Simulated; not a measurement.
**Charge transition levels of H started in the widest void in rocksalt SrO**

Supercell of 65 atoms (a = 10.245 Å, b = 10.245 Å, c = 10.245 Å, α = 90.00°, β = 90.00°, γ = 90.00°), the single k point (¼, ¼, ¼) without its symmetry partners, the program with PAW and plane waves, without spin–orbit coupling. Each charge state was relaxed with PBEsol; other functionals are single points on PBEsol atoms; where several starts ran, each row takes the lowest. The valence top and gap of the host come from its small cell on a dense mesh, with the band extrema sought between the mesh points, lined up by the mean potential. Energies hold the monopole and alignment terms (assumed dielectric constant 14.5) and put the Fermi level at the host's valence top.

PBEsol (host gap 3.20 eV):

```
charge  energy less that of q = +1 (eV)  moment (μB)  nearest atoms to the placed atom or the middle of the vacant sites (Å)
    +1                            0.000  0 (no spin)                       O 0.97, Sr 2.34, Sr 2.34, Sr 2.35, O 2.79, O 2.79
     0                            3.506          1.0                      Sr 2.25, Sr 2.25, Sr 2.26, Sr 2.26, O 2.29, O 2.29
    −1                            4.906  0 (no spin)                      Sr 2.17, Sr 2.17, Sr 2.17, Sr 2.17, O 2.45, O 2.45
```

Where do the PBEsol transition levels lie? A level (q/q′) is [E(q′) − E(q)]/(q − q′).

Among the charges computed, from the valence top: (+1/−1) at 2.45 eV. The state 0 is never the lowest among those computed.

With a host gap of 4.79 eV, estimate where HSE06 puts the levels of the charges +1, 0, −1.

Among the charges computed, from the valence top: (+1/−1) at 3.52 eV. The state 0 is never the lowest among those computed.

HSE06 (host gap 4.79 eV):

| charge | energy less that of q = +1 (eV) | moment (μB) | nearest atoms to the placed atom or the middle of the vacant sites (Å) |
| --- | --- | --- | --- |
| +1 | 0.000 | 0 (no spin) | O 0.97, Sr 2.34, Sr 2.34, Sr 2.35, O 2.79, O 2.79 |
| 0 | 4.827 | 1.0 | Sr 2.25, Sr 2.25, Sr 2.26, Sr 2.26, O 2.29, O 2.29 |
| −1 | 7.043 | 0 (no spin) | Sr 2.17, Sr 2.17, Sr 2.17, Sr 2.17, O 2.45, O 2.45 |

By HSE06 the formation energies against the elements at the valence top are -2.10 eV (q = +1), 2.73 eV (q = 0), 4.94 eV (q = −1). Which of these states is stable with the Fermi level 3.59 eV above the valence top?

E(q) + q·E_F gives 1.49 eV (q = +1), 2.73 eV (q = 0), 1.35 eV (q = −1), so q = −1 (charges beyond the list could lie lower).

Semilocal functionals tend to spread a hole or an electron that a hybrid traps, and a hybrid on PBEsol atoms lacks the distortion that traps it.

Each state relaxed from few starts and may have missed a lower structure; the structure can change with the charge, also beyond the atoms listed.

Interstitial hydrogen in SrO is amphoteric and shows negative-U behaviour: with both functionals the neutral state is never the lowest of the three, and the charge switches directly from +1 to −1 in the upper part of the gap. The reason lies in the bonding. The proton binds to an oxide lone pair as hydroxide, with O–H at 0.97 Å, whereas the hydride has a filled 1s shell and draws in the Sr cations, the nearest moving from 2.25 Å in the neutral state to 2.17 Å. Neutral hydrogen, with its unpaired electron, gains neither a full O–H bond nor the ionic attraction of a hydride, so two neutral centres favour disproportionation into the charged pair.

Over most of the gap the interstitial is therefore a donor that would compensate holes, while a Fermi level above the crossing turns it into an acceptor. This argues against isolated interstitial hydrogen as a shallow donor in SrO. Whether hydride would rather occupy an oxygen vacancy, where it has more room, remains open.

Wall times: PBEsol single point (6 runs), 0.3 to 30 s each on 7 to 8 threads, plus one NVIDIA GB300 GPU for 3 of the runs; PBEsol relaxation (3 runs, 65 atoms), 5.3 to 8.7 s each on one NVIDIA GB200 or GB300 GPU, with 8 threads; HSE06 single point (9 runs), 2.8 s to 7.2 min each on 7 to 8 threads, plus one NVIDIA GB200 or GB300 GPU for 6 of the runs. They ran on 7 to 8 threads of Arm Neoverse V2 (where recorded), plus one NVIDIA GB200 or GB300 GPU for 12 of the runs. Each time covers all that its run computed. Some machines were shared, so the times are rough. The program was a development build.
